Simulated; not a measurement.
# Si3Ge: a single-point run

The task is a single-point run on Si3Ge. The structure is shown as the input types it. The cell is built on a prototype (ordering on diamond) and needn't be the phase found in nature.

Method: density functional or hybrid calculation with the settings of its input, plane waves (as first typed).

5 further runs of the same task are left out: 2 for a known fault of the program, 3 that didn't finish.

## (1) The starting structure

It takes space group P-4m2 (No. 115, tetragonal). Conventional cell: a = 3.888 Å, b = 3.888 Å, c = 5.484 Å, α = 90.00°, β = 90.00°, γ = 90.00°. Around Si (site symmetry 2mm) lie 2 Si at 2.36 Å and 2 Ge at 2.39 Å. Si (site symmetry -4m2) has 4 Si at 2.36 Å as nearest neighbours. Around Ge (site symmetry -4m2) lie 4 Si at 2.39 Å.

As a file:

```cif
data_structure
_symmetry_space_group_name_H-M 'P 1'
_symmetry_Int_Tables_number 1
_cell_length_a 3.8881
_cell_length_b 3.8881
_cell_length_c 5.4837
_cell_angle_alpha 90.000
_cell_angle_beta 90.000
_cell_angle_gamma 90.000
_cell_volume 82.90
loop_
_atom_site_label
_atom_site_type_symbol
_atom_site_fract_x
_atom_site_fract_y
_atom_site_fract_z
_atom_site_occupancy
Si1 Si 0.50000 0.00000 0.75488 1
Si2 Si 0.50000 0.50000 0.00000 1
Si3 Si 0.00000 0.50000 0.24512 1
Ge1 Ge 0.00000 0.00000 0.50000 1
```

## (2) The run

The input, input.yaml:

```yaml
crystal:
  lattice:
    - [3.8880966177, 0.0, 0.0]
    - [0.0, 3.8880966177, 0.0]
    - [0.0, 0.0, 5.4836775972]
  atoms:
    - { symbol: Si, position: [0.5, 0.0, 0.754877492] }
    - { symbol: Si, position: [0.5, 0.5, 0.0] }
    - { symbol: Si, position: [0.0, 0.5, 0.245122508] }
    - { symbol: Ge, position: [0.0, 0.0, 0.5] }
kpoints:
  mp_grid: { grid: [1, 1, 1] }
hamiltonian:
  xc: pbesol
scf:
  occupations: { method: fixed }
  n_extra_bands: 5
output:
  forces: true
  stress: true
  eigenvalues: true
```

Command:

```console
dft run input.yaml --threads 4 --pin off --max-ram 3686MiB --backend cpu --events-out ev --progress --plain --runs-dir out
```

Q: Will this input give a usable result? If not, why, and what should change?

The program finished normally. It gives a pressure of 18 GPa, which is large; a structure far from rest gives such values too, whatever the setting.

Look at the input: kpoints.mp_grid.grid is [1, 1, 1]. One k-point can't sample the Brillouin zone of so small a cell.

The test: set kpoints.mp_grid.grid to [4, 4, 4].

Run times: of two timed runs behind this (inputs of 4 atoms), the shorter needed 0.45 s of wall time and the longer 1 s, on 4 threads (processor not recorded). Of these: PBEsol single point, 1 s. The program was a development build.
